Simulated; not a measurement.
# Run, MoBr₂O₂

input.yaml

```yaml
crystal:
  lattice:
    - [0.0, 3.59386, 0.0]
    - [3.449826, 0.0, 0.0]
    - [1.724913, 1.79693, -7.651897]
  atoms:
    - { symbol: Mo, position: [0.0, 0.0, 0.0] }
    - { symbol: Br, position: [0.16072, 0.16072, 0.67856] }
    - { symbol: Br, position: [0.83928, 0.83928, 0.32144] }
    - { symbol: O, position: [0.5, 0.0, 0.0] }
    - { symbol: O, position: [0.0, 0.5, 0.0] }
  symmetry: { tolerance: 0.0003 }
kpoints:
  mp_grid: { grid: [8, 8, 8], shift: [0, 0, 0] }
  band_path:
    path:
      - [0.0, 0.0, 0.0]
      - [0.0, 0.0, -0.5]
      - [0.0, 0.47459225, -0.26270387]
      - [0.0, 0.52540775, 0.26270387]
      - [0.0, 0.0, 0.0]
      - [0.52757364, 0.0, 0.26378682]
      - [0.47242636, 0.0, -0.26378682]
      - [0.0, 0.0, -0.5]
      - [0.0, 0.0, 0.0]
      - [0.0, 0.5, 0.0]
      - [0.5, 0.5, 0.25]
    npoints: 6
magnetization:
  spin_polarized: false
scf:
  occupations: { method: fermi_dirac }
  lower_state_search: "off"
  max_iter: 200
hamiltonian:
  pseudopotentials: { kind: paw }
  xc: pbesol
basis:
  ecutwfc: 420
  fft_grid_basis: typed
output:
  forces: true
  stress: true
  eigenvalues: true
  bader: true
  populations: true
  elf: true
  write_potential: true
  volumetric_format: npy
  dos:
    e_range: [-12, 8]
    de: 0.05
    projected: { site_lists: { Br: [Br], Mo: [Mo], O: [O] } }
checkpoint:
  read: saved_state
```

The saved state is an earlier solution for the same cell, perhaps on another mesh. 

Excerpt of what it printed:

```
Pseudopotentials: kind: paw
Pseudopotential: Mo, paw, valence charge 14, recommended cutoff 420 eV (normal), Mo.paw
Pseudopotential: Br, paw, valence charge 7, recommended cutoff 420 eV (normal), Br.paw
Pseudopotential: O, paw, valence charge 6, recommended cutoff 420 eV (normal), O.paw
Functional definition: PBEsol
  exchange = pbesol_x
  correlation = pbesol_c
Crystal: 5 atoms, lattice volume = 94.870 Å³
Basis set: ecut = 420 eV, 1847 PW (Γ), exchange–correlation on 50×48×108 points (8 copies of the dense FFT grid, shifted against one another)
Bands: 25, of which v1, the nominal top of the filled ones, is band 20 counted from 1 (19 counted from 0)
Symmetry: 8 space group operations
Space group: Immm (ITA 71), of the structure as read, at distance tolerance 1.4e-3 Å
k-points: 95 of 512
Initial density: read from a saved state, or passed on in memory by an earlier SCF of this step, an earlier step, the calling program or the single point that the run made first
Functional: x = pbesol(κ = 0.804, μ = 0.1235), c = pbesol(β = 0.046)
Free energy (F): -11492.1121 eV
Harris-Foulkes:  -11492.1121 eV  (|F-HF|=1.21e-7)
Internal energy: -11492.0904 eV  (E = F + TS)
E sigma→0 (E₀):  -11492.1012 eV
Entropy (-TS):   -0.0217 eV (-4.334 meV/atom)
Fermi energy:    5.8066 eV
--- Forces (eV/Å), atoms counted from 1 ---
  atom   1  Mo     0.0000     0.0000     0.0000
  atom   2  Br     0.0000     0.0000     0.4190
  atom   3  Br     0.0000     0.0000    -0.4190
  atom   4  O      0.0000     0.0000     0.0000
  atom   5  O      0.0000     0.0000     0.0000
--- Stress (GPa, compression-positive) ---
       44.0625       0.0000       0.0000
        0.0000      22.5300       0.0000
        0.0000       0.0000       4.6182
  P = ⅓ Tr σ = 23.7369 GPa (237.369 kbar)
--- Bader charges: 5 sites ---
  site symbol  charge [e]  shift [e]
     0     Mo      2.4982     0.0106
     1     Br     -0.2800     0.0003
     2     Br     -0.2799     0.0003
     3      O     -0.9730     0.0053
     4      O     -0.9652     0.0059
```

Origin: a known structure type with other elements, at an estimated volume, so it need not be a known compound. Caveats: atoms or cell far from equilibrium.

Time and hardware: the run behind this (5 atoms in its input) needed 39 s of wall time on one thread (processor not recorded). The program was a development build.
